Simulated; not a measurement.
Forms of TlCl: one energy to predict

The calculation used an electronic-structure code, DFT PBE+D3(BJ), scalar-relativistic, plane waves, PAW. Settings: cutoff 420 eV, Γ-centred meshes spaced at most about 0.3 Å⁻¹ (2π included), Gaussian smearing. No spin polarisation.

These are static total energies at zero pressure. Rows are sorted by volume; energies count from the lowest form computed. Coordination counts Cl atoms around Tl (those within 1.25 times the shortest such distance or 1.15 times the sum of covalent radii; a plus sign parts nearer from farther groups; the shortest distance is added where it is long for a bond).

```csv
row,form,source,atoms,coordination,V (Å³/atom),gap on mesh (eV),ΔE (meV/atom)
1,"caesium chloride type, Pm-3m",COD,2,Tl 8 from 3.4 Å,30.1,2.23,30
2,Cmcm,Materials Project,4,Tl 5+2 from 3.1 Å,32.5,2.59,?
3,"rock salt type, Fm-3m",Materials Project,2,Tl 6 from 3.2 Å,33.8,2.46,15
4,"rock salt type, Fm-3m",invented,2,Tl 6 from 3.4 Å,38.1,2.79,0
5,P-3m1,invented,4,Tl 5 from 3.1 Å,41.1,3.32,92
```

The cell of row 2:

```yaml
crystal:
  lattice:
    - [2.13591, -6.17577, 0.00000]
    - [2.13591, 6.17577, 0.00000]
    - [0.00000, 0.00000, 4.92458]
  atoms:
    - { symbol: Tl, position: [0.37979, 0.62021, 0.75000] }
    - { symbol: Tl, position: [0.62021, 0.37979, 0.25000] }
    - { symbol: Cl, position: [0.86718, 0.13282, 0.25000] }
    - { symbol: Cl, position: [0.13282, 0.86718, 0.75000] }
```

Q: Estimate the missing energy, and say where the row ranks.

A: 26 meV/atom, which puts it above row 3 and level, within the accuracy, with row 1. Counting Cl atoms around Tl, row 2 has Tl 5+2 from 3.1 Å and the lowest form (row 4) has Tl 6 from 3.4 Å.

The Crystallography Open Database (COD) lists a cell that the form in Pm-3m (No. 221) matches; that form lies 30 meV/atom higher at this level, which the functional's error, temperature or pressure may reverse in nature.

Spin–orbit coupling, which can matter for Tl, is left out. Kohn–Sham gaps at this level usually fall short of measured ones. The missing spin–orbit coupling can work the other way here. Cells relaxed within their symmetry can be saddle points. Some candidate types were left out of the draw beforehand, so a known form may be missing.
